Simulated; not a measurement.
# Mo/SiC/TaN: conductance against the thickness of the layer, part 3 of 7

Aim: the conductance of Mo/SiC/TaN junctions as the barrier thickens. The lower electrode is Mo bcc(001), the upper one TaN rock salt(001); the barrier is SiC zinc blende(001) (C and C faces). In the first transport cell, after relaxation, the nearest pair of electrode and barrier is Mo–C at 2.40 Å, at a slant, at the lower face and Ta–C at 2.19 Å, at a slant, at the upper one. All share a net of side 3.15 Å, which strains the lower electrode by +0.0 %, the upper one by +0.8 % and the barrier by +1.7 %, against typed lattice constants near PBE's. The first steps treat the bulk electrodes alone.

PBE DFT, plane waves, PAW files (the session's first sound run).

So far. Step 4 (Relaxation): The largest force component on a free atom ends at 0.013 eV/Å. At one or more of this run's solves the program warned of density in the dipole ramp over its bound, where dipole, forces and levels can be off.

## 5. T(E) of the junction

This step: PBE DFT, plane waves, PAW files; ballistic transmission by layer matching between semi-infinite leads.

System of this step: Mo/SiC/TaN. The cell holds 44 atoms: 11 Mo, 5 C, 4 Si, 12 N and 12 Ta. Its edges and angles: a = 3.150 Å, b = 3.150 Å, c = 65.656 Å, α = 90.0°, β = 90.0°, γ = 90.0°. Regions: left electrode, 11 atoms (11 Mo); barrier, 9 atoms (5 C and 4 Si); right electrode, 24 atoms (12 N and 12 Ta). Vacuum lies along c.

The relaxed core is set between ideal electrode layers (this cell holds 9 atomic planes between the electrodes; where that differs from the relaxed slab, whole periods were copied in or cut out without a new relaxation), which the solver continues as semi-infinite leads. A wide energy window on a coarse mesh (10×10) shows where the Fermi level lies against the barrier's bands; the projected density of states shows how far the metals' states reach in.

The input, input.yaml:

```yaml
crystal:
  lattice:
    - [3.15, 0.0, 0.0]
    - [0.0, 3.15, 0.0]
    - [0.0, 0.0, 65.6562660124]
  atoms:
    - { symbol: Mo, position: [0.0, 0.0, 0.1066158712] }
    - { symbol: Mo, position: [0.5, 0.5, 0.130735539] }
    - { symbol: Mo, position: [0.0, 0.0, 0.1548552067] }
    - { symbol: Mo, position: [0.5, 0.5, 0.1789748745] }
    - { symbol: Mo, position: [0.0, 0.0, 0.2030945423] }
    - { symbol: Mo, position: [0.5, 0.5, 0.22721421] }
    - { symbol: Mo, position: [0.0, 0.0, 0.2513338778] }
    - { symbol: Mo, position: [0.5, 0.5, 0.2754535455] }
    - { symbol: Mo, position: [0.0, 0.0, 0.2995732133] }
    - { symbol: Mo, position: [0.5, 0.5, 0.3236928811] }
    - { symbol: Mo, position: [0.0, 0.0, 0.3475857732] }
    - { symbol: C, position: [0.5, 0.5, 0.3612756945] }
    - { symbol: Si, position: [0.5, 0.0, 0.3801323111] }
    - { symbol: C, position: [0.0, 0.0, 0.3967802251] }
    - { symbol: Si, position: [0.0, 0.5, 0.413592138] }
    - { symbol: C, position: [0.5, 0.5, 0.4295987162] }
    - { symbol: Si, position: [0.5, 0.0, 0.4464432934] }
    - { symbol: C, position: [0.0, 0.0, 0.4625142119] }
    - { symbol: Si, position: [0.0, 0.5, 0.4794780458] }
    - { symbol: C, position: [0.5, 0.5, 0.4951614489] }
    - { symbol: "N", position: [0.0, 0.5, 0.5272220281] }
    - { symbol: Ta, position: [0.5, 0.0, 0.5183045578] }
    - { symbol: "N", position: [0.5, 0.0, 0.5576242177] }
    - { symbol: Ta, position: [0.0, 0.5, 0.5576242177] }
    - { symbol: "N", position: [0.0, 0.5, 0.5912002088] }
    - { symbol: Ta, position: [0.5, 0.0, 0.5912002088] }
    - { symbol: "N", position: [0.5, 0.0, 0.6247762] }
    - { symbol: Ta, position: [0.0, 0.5, 0.6247762] }
    - { symbol: "N", position: [0.0, 0.5, 0.6583521911] }
    - { symbol: Ta, position: [0.5, 0.0, 0.6583521911] }
    - { symbol: "N", position: [0.5, 0.0, 0.6919281822] }
    - { symbol: Ta, position: [0.0, 0.5, 0.6919281822] }
    - { symbol: "N", position: [0.0, 0.5, 0.7255041733] }
    - { symbol: Ta, position: [0.5, 0.0, 0.7255041733] }
    - { symbol: "N", position: [0.5, 0.0, 0.7590801644] }
    - { symbol: Ta, position: [0.0, 0.5, 0.7590801644] }
    - { symbol: "N", position: [0.0, 0.5, 0.7926561555] }
    - { symbol: Ta, position: [0.5, 0.0, 0.7926561555] }
    - { symbol: "N", position: [0.5, 0.0, 0.8262321466] }
    - { symbol: Ta, position: [0.0, 0.5, 0.8262321466] }
    - { symbol: "N", position: [0.0, 0.5, 0.8598081377] }
    - { symbol: Ta, position: [0.5, 0.0, 0.8598081377] }
    - { symbol: "N", position: [0.5, 0.0, 0.8933841288] }
    - { symbol: Ta, position: [0.0, 0.5, 0.8933841288] }
kpoints:
  mp_grid: { grid: [8, 8, 1] }
scf:
  occupations: { method: fermi_dirac, width: 0.1 }
  max_iter: 150
hamiltonian:
  xc: pbe
output:
  transmission:
    kmesh: [10, 10]
    e_range: [-4, 2]
    de: 0.1
    leads: [[4, 5], [32, 34]]
  dos: { projected: true, e_range: [-6, 5], de: 0.05 }
  write_potential: true
  write_density: true
  volumetric_format: npy
  elf: true
```

Started as:

```bash
dft run input.yaml --threads 4 --pin off --max-ram 12288MiB --backend cpu --events-out ev --progress --plain --runs-dir out
```

Numbers of over 12 decimals in the logs are rounded to 6 here.

Output:

```text
[...]
Crystal: 44 atoms, lattice volume = 651.474 Å³
Basis set: ecut = 420 eV, 12835 PW (Γ)
Bands: 247, of which v1, the nominal top of the filled ones, is band 203 counted from 1 (202 counted from 0)
Symmetry: 4 space group operations
[...]
k-points: 25 of 64
[...]
SCF iter   1: F=—  HF=-182125.449798 eV  |F-HF|=—  |Δ(HF+E_count)|=         —  Δρ=9.95e-3  dr2=1.32e2  ethr=1.77e-3  ⟨swp⟩=8.6  Hψ=30148  notcnv=0
[...]
SCF iter  11: F=-182125.015530 eV  HF=-182125.015530 eV  |F-HF|=1.83e-8  |Δ(HF+E_count)|=   4.71e-9  Δρ=5.84e-7  dr2=2.14e-8  ethr=2.46e-11  ⟨swp⟩=2.2  Hψ=10984  notcnv=0
SCF 1 converged in 11 iterations: F = -182125.015530 eV  dr2 = 2.14e-8
[...]
transmission: 257 of 2556 steps passed
transmission: 514 of 2556 steps passed
[...]
transmission: 2556 of 2556 steps passed
WARN: The output density's exchange-correlation potential varies sharply where the density is thin. Do not read a vacuum level from v_tot or v_xc, or from such a field of the output density. On a cell that repeats whose density bears no net charge and no dipole along the vacuum's axis use v_es (v_loc + v_h of the components); under efield.dipole_correction with no amplitude use v_es + v_field, which holds any externa [...]
SCF converged after 11 iterations
Free energy (F): -182125.015530 eV
[...]
Internal energy: -182124.233473 eV  (E = F + TS)
E sigma→0 (E₀):  -182124.624501 eV
Entropy (-TS):   -0.782057 eV (-17.774 meV/atom)
Fermi energy:    14.732880 eV
[...]
--- Band table (eV; the first three rows and the last of 25) ---
  k-point 0: bands = [... 199 lower, 13.6589, 13.6661, 13.7567, 13.8984, 13.9746, 13.9973, 14.0114, 14.1745, ... 40 higher]
  k-point 1: bands = [... 199 lower, 13.5097, 13.5945, 13.8020, 13.9151, 14.0153, 14.0961, 14.1132, 14.1254, ... 40 higher]
  k-point 2: bands = [... 199 lower, 13.9135, 13.9629, 13.9862, 14.1460, 14.2267, 14.3391, 14.4025, 14.5603, ... 40 higher]
  k-point 24: bands = [... 199 lower, 14.7743, 14.8134, 14.9995, 15.4779, 15.5475, 15.5486, 15.7479, 15.7750, ... 40 higher]
--- Transmission ---
  basis      : 89 plane waves across, 71 finite elements along
  points     : 36, standing for a mesh of 10 x 10
  energies   : 61 from -4.000000 to 2.000000 eV about the Fermi level, 0.100000 eV apart; the leads are filled to 0.000000 eV, and channels, transmission and decay are at 0.000000 eV
  crystal 0  : Mo1, at the sites [4, 5], period 1.5836 Å, over 15.84 Å; its Hamiltonian steps by up to 47.3 meV: too much for a lead, lay more layers or, if its atoms are ordered, name the step of that order
    offset         : up to 0.0000 Å between an atom of the period and one for which it stands
    channels       : 1.620000e0 a spin
    conductance    : none, the energies end too early or step too widely for 300 K: set another output.transmission.e_range or a lower de, or, where they end at an eighth of basis.ecutwfc, a higher one
    slowest decay  : 0.0630 /Å at (0.5000, 0.2000)
  crystal 1  : N1Ta1, at the sites [32, 34], period 2.2045 Å, over 24.25 Å; its Hamiltonian steps by up to 6.6 meV
[...]
channels       : 1.690000e0 a spin
[...]
slowest decay  : 0.0013 /Å at (0.5000, 0.4000)
  junction   : crystal 0 to crystal 1, 14.82 to 45.83 Å
    transmission   : 1.466247e-3 a spin
[...]
```

The job ended after 7.5 min (4 threads of Arm Neoverse V2, shared host; peak memory 6 GiB; 28 min of CPU time).

The column dr2 measures how far the density is from self-consistency, as an energy; F and HF (Harris–Foulkes) agree once it is small.

Numbers from this step:

| Property | Result |
| --- | --- |
| free energy | -182125.0155 eV |
| Fermi energy | 14.73 eV |
| level to which the leads are filled | 0 eV from the Fermi level |
| transmission at the Fermi level (a spin, zone mean) | 0.001466 |
| channels of the lower lead | 1.62 |
| channels of the upper lead | 1.69 |
| potential step in the lower lead | 47.3 meV |
| potential step in the upper lead | 6.6 meV |

One spin. Transmission, zone mean against energy, zero at the Fermi level:

```csv
energy (eV),"transmission, zone mean"
-4.00,0.00340
-3.80,0.00537
-3.60,0.00554
-3.40,0.00328
-3.20,0.0382
-3.00,0.0326
-2.90,0.0673
-2.80,0.0323
-2.70,0.0668
-2.60,0.0335
-2.40,0.0843
-2.30,0.0538
-2.10,0.0749
-2.00,0.112
-1.90,0.107
-1.70,0.0611
-1.60,0.0747
-1.50,0.0201
-1.30,0.00691
-1.10,0.00755
-0.90,0.00199
-0.70,0.00264
-0.50,0.00552
-0.30,0.00701
-0.10,0.00619
0.00,0.00147
0.10,0.00233
0.30,0.00200
0.60,0.00302
0.80,0.00358
1.00,0.00190
1.20,0.00525
1.40,0.00382
1.60,0.00560
1.80,0.0190
2.00,0.0129
```

One spin. Open channels, zone mean against energy, zero at the Fermi level:

```csv
energy (eV),lower lead,upper lead
-4.00,1.93,0.22
-3.70,1.73,0.31
-3.40,0.93,0.43
-3.10,1.89,0.59
-2.90,2.57,0.67
-2.60,1.67,0.79
-2.30,1.71,0.99
-2.00,2.15,1.17
-1.70,3.27,1.24
-1.40,2.63,1.28
-1.10,1.98,1.6
-0.90,1.74,1.44
-0.60,1.54,1.8
-0.30,1.54,1.8
0.00,1.62,1.69
0.30,2.02,1.94
0.60,2.3,2.3
0.90,2.86,2.18
1.10,2.62,2.5
1.40,2.54,2.55
1.70,2.32,3.07
2.00,2.58,2.71
```

Transmission over k1 and k2. At 0.0000 eV from the Fermi level.

Ten even steps from '_' (0.00 × 1e-2) to '@' (1.23 × 1e-2):
```
__@@______..______@@
____________________
______--==__==--____
__..____##__##____..
____________________
__..____##__##____..
______--==__==--____
____________________
__@@______..______@@
____________________
```
Columns: k1 (b1) from -0.5 to 0.4; rows upwards: k2 (b2) from -0.5 to 0.4.

Open channels of the lower lead over k1 and k2. At 0.0000 eV from the Fermi level.

Ten even steps from '0' (0.00) to '9' (4.00):
```
5200797002
0000272000
0002555200
9725999527
9975999579
9725999527
0002555200
0000272000
5200797002
5500999005
```
Columns: k1 (b1) from -0.5 to 0.4; rows upwards: k2 (b2) from -0.5 to 0.4.

Open channels of the upper lead over k1 and k2. At 0.0000 eV from the Fermi level.

Ten even steps from '0' (0.00) to '9' (3.00):
```
0666363666
6669030966
6696666696
6306666603
0636696636
6306666603
6696666696
6669030966
0666363666
6066606660
```
Columns: k1 (b1) from -0.5 to 0.4; rows upwards: k2 (b2) from -0.5 to 0.4.

Projected DOS an atom over height of the atomic layer and energy from the Fermi level. Layers: Mo Mo Mo Mo Mo Mo Mo Mo Mo Mo Mo C Si C Si C Si C Si C Ta N TaN TaN TaN TaN TaN TaN TaN TaN TaN TaN TaN; projections on atoms miss part of the total, and the computed bands can run out at the top of the range; a column is the mean of 3 neighbouring layers, the last of those left over.

Values in states/eV, 22 rows by 11 columns, each cell a mean:
```
1.72 1.68 1.67 1.37 0.12 0.05 0.34 0.61 0.98 0.97 1.05
1.74 1.28 1.37 0.90 0.09 0.03 0.23 0.45 0.70 0.70 0.75
1.36 1.10 1.19 0.90 0.07 0.02 0.22 0.36 0.44 0.45 0.61
0.95 0.85 0.85 0.77 0.06 0.03 0.34 0.34 0.42 0.41 0.54
0.83 0.60 0.70 0.85 0.14 0.05 0.40 0.38 0.54 0.52 0.63
1.31 0.59 0.58 0.75 0.13 0.05 0.32 0.30 0.42 0.42 0.53
1.15 0.50 0.44 0.52 0.07 0.05 0.20 0.27 0.37 0.38 0.41
0.89 0.62 0.55 0.49 0.07 0.11 0.13 0.22 0.31 0.30 0.33
1.12 1.00 0.82 0.46 0.07 0.21 0.27 0.24 0.34 0.34 0.34
1.42 1.57 1.36 0.64 0.12 0.47 0.56 0.22 0.30 0.32 0.26
1.27 1.47 1.58 0.76 0.17 0.63 0.72 0.25 0.23 0.22 0.24
1.24 0.87 1.12 0.83 0.24 0.62 0.70 0.24 0.21 0.21 0.19
1.52 1.54 1.47 0.86 0.31 0.57 0.54 0.24 0.22 0.24 0.19
1.51 1.78 1.79 1.07 0.39 0.55 0.48 0.24 0.11 0.10 0.10
1.34 0.95 1.16 1.10 0.46 0.59 0.38 0.26 0.12 0.12 0.13
1.09 1.17 1.09 0.77 0.47 0.59 0.28 0.25 0.11 0.11 0.07
1.01 1.47 1.43 0.94 0.45 0.49 0.26 0.37 0.05 0.04 0.08
0.95 1.18 1.23 0.97 0.40 0.50 0.37 0.50 0.08 0.08 0.24
0.52 1.15 1.06 0.79 0.40 0.51 0.40 0.57 0.19 0.17 0.30
0.20 0.39 0.47 0.64 0.42 0.39 0.43 0.61 0.29 0.32 0.70
0.11 0.19 0.21 0.46 0.33 0.26 0.36 0.64 0.39 0.39 0.66
0.06 0.11 0.12 0.36 0.33 0.23 0.30 0.70 0.58 0.59 0.67
```
Columns: height of the atomic layer (Å) from 8.58 to 56.5 (not evenly spaced); rows upwards: energy from the Fermi level (eV) from -6 to 1.75.

Electrostatic potential energy in the ca plane at fractional y = 0.000, with atoms of Mo and Si and C and Ta and N within 0.2 Å of it. With pseudopotentials it is smooth inside the atoms' cores, unlike the true potential.

Ten even steps from '0' (-63 eV) to '9' (18 eV), each cell a mean:
```
00269996200379984101589997326999999996227999
44689998644789997535788878879999998888789999
88899999888999999888986435899999986436899999
99999999999999999999985113799999984114899999
99999999999999999999985224799999985224899999
66799999766899998767888657899999997667899999
21479997312589986213689988557999999987558999
00169996100379984000589996104899999995016999
```
Columns run along c (16.0 Å, from fractional 0.25 to 0.49 of the cell; values clipped at the 3rd and 97th percentile), rows up along a (3.1 Å). Atoms in or near the plane, at fractional coordinates: Mo at (0.25, 0.00), Mo at (0.30, 0.00), Mo at (0.35, 0.00), Si at (0.38, 0.50), C at (0.40, 0.00), Si at (0.45, 0.50), C at (0.46, 0.00).

Valence density in the ca plane at fractional y = 0.000, with atoms of Mo and Si and C and Ta and N within 0.2 Å of it. It is the smooth field of the valence electrons, not physical close to the nuclei.

Ten even steps from '0' (0.1 e/Å³) to '9' (6.5 e/Å³), each cell a mean:
```
89610001698400003897200001221000000001221000
33200000233100001342000001110000000001110000
00000000000000000000000000000000000000000000
00000000000000000000000000000000000000000000
00000000000000000000000000000000000000000000
11000000011000000111000001100000000001100000
67410001476200002575100001211000000001211000
99720002799500004998200001222000000001221000
```
Columns run along c (16.0 Å, from fractional 0.25 to 0.49 of the cell), rows up along a (3.1 Å). Atoms in or near the plane, at fractional coordinates: Mo at (0.25, 0.00), Mo at (0.30, 0.00), Mo at (0.35, 0.00), Si at (0.38, 0.50), C at (0.40, 0.00), Si at (0.45, 0.50), C at (0.46, 0.00).

ELF in the ca plane at fractional y = 0.000, with atoms of Mo and Si and C and Ta and N within 0.2 Å of it. It is the smooth field of the valence electrons, not physical close to the nuclei.

Ten even steps from '0' (0.02) to '9' (0.92), each cell a mean:
```
23766722324767612326767522368536741001488537
32466424432565324433665334489986510012489986
43211234443211244443221244248863100122148863
44433444344433444344321243132431000132232431
44322344444222344444211243125641000132125641
42233234442233234433342234369975300022379985
22677623423777523325777423479867631001589867
13755722314746612326647522367315851001477216
```
Columns run along c (16.0 Å, from fractional 0.23 to 0.48 of the cell), rows up along a (3.1 Å). Atoms in or near the plane, at fractional coordinates: Mo at (0.25, 0.00), Mo at (0.30, 0.00), Mo at (0.35, 0.00), Si at (0.38, 0.50), C at (0.40, 0.00), Si at (0.45, 0.50), C at (0.46, 0.00).

At the Fermi level the transmission is 0.0015, as a zone mean for one spin on this coarse mesh. At the Fermi level the layers of this cell's barrier hold from 0.02 to 0.29 states an eV and atom. In the worse lead the potential repeats within 47 meV, which the program flags as too much for a lead, so G carries that doubt.

(Continued in part 4 of 7.)

[Logs are printed without paths, hosts, clocks, repeated set-up lines and the standing remarks that a program may print on its own settings, such as how far it seeks lower states.]

[Hosts, paths, dates, database ids (printed as entryN), source tags and the programs' standing remarks are cut or masked in the printed files.]
